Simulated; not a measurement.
Theory: DFT PBE, scalar-relativistic, plane waves, PAW. All cells share a 420 eV cutoff and Γ-centred k meshes spaced about 0.3 Å⁻¹ or finer (0.25 for metals, 2π included). No spin polarisation in the final relaxations.

All energies are static (0 K, no zero-point motion). All come from trial cells, and lower structures may exist.

Question: These unrelaxed guesses for Zr4Si3 are each relaxed within their symmetry. Order them by the energy at which they end, lowest first.
A.

```cif
data_structure
_symmetry_space_group_name_H-M 'C2/m'
_symmetry_Int_Tables_number 12
_cell_length_a 12.3800
_cell_length_b 3.3500
_cell_length_c 5.8200
_cell_angle_alpha 90.000
_cell_angle_beta 116.500
_cell_angle_gamma 90.000
_cell_volume 216.01
loop_
_atom_site_label
_atom_site_type_symbol
_atom_site_symmetry_multiplicity
_atom_site_Wyckoff_symbol
_atom_site_fract_x
_atom_site_fract_y
_atom_site_fract_z
_atom_site_occupancy
Zr1 Zr 4 i 0.38000 0.50000 0.54000 1
Zr2 Zr 4 i 0.36000 0.00000 0.02000 1
Si1 Si 4 i 0.26000 0.00000 0.28000 1
Si2 Si 2 a 0.00000 0.00000 0.00000 1
```

B.

```cif
data_structure
_symmetry_space_group_name_H-M 'I-43d'
_symmetry_Int_Tables_number 220
_cell_length_a 7.5500
_cell_length_b 7.5500
_cell_length_c 7.5500
_cell_angle_alpha 90.000
_cell_angle_beta 90.000
_cell_angle_gamma 90.000
_cell_volume 430.37
loop_
_atom_site_label
_atom_site_type_symbol
_atom_site_symmetry_multiplicity
_atom_site_Wyckoff_symbol
_atom_site_fract_x
_atom_site_fract_y
_atom_site_fract_z
_atom_site_occupancy
Zr1 Zr 16 c 0.18000 0.68000 0.82000 1
Si1 Si 12 a 0.00000 0.25000 0.37500 1
```

Answer: B (ends in I-43d, 0 meV/atom), A (ends in C2/m, 245 meV/atom).

With atoms moved at random, I-43d came back. Without a clear test, and held by symmetry: C2/m. Some candidate types were left out of the draw beforehand, so a known form may be missing.

Cost: 4 of the runs behind this (PBE cell relaxation; inputs of 7 to 14 atoms) took 26 s to 2.6 min of wall time each, on one thread of Intel Xeon Platinum 8488C (Sapphire Rapids). Launch command: `dft run input.yaml --threads 1 --pin off --max-ram 2560MiB --backend cpu --events-out ev --progress --plain --runs-dir out`. The hosts were shared with other jobs. The program was a development build.
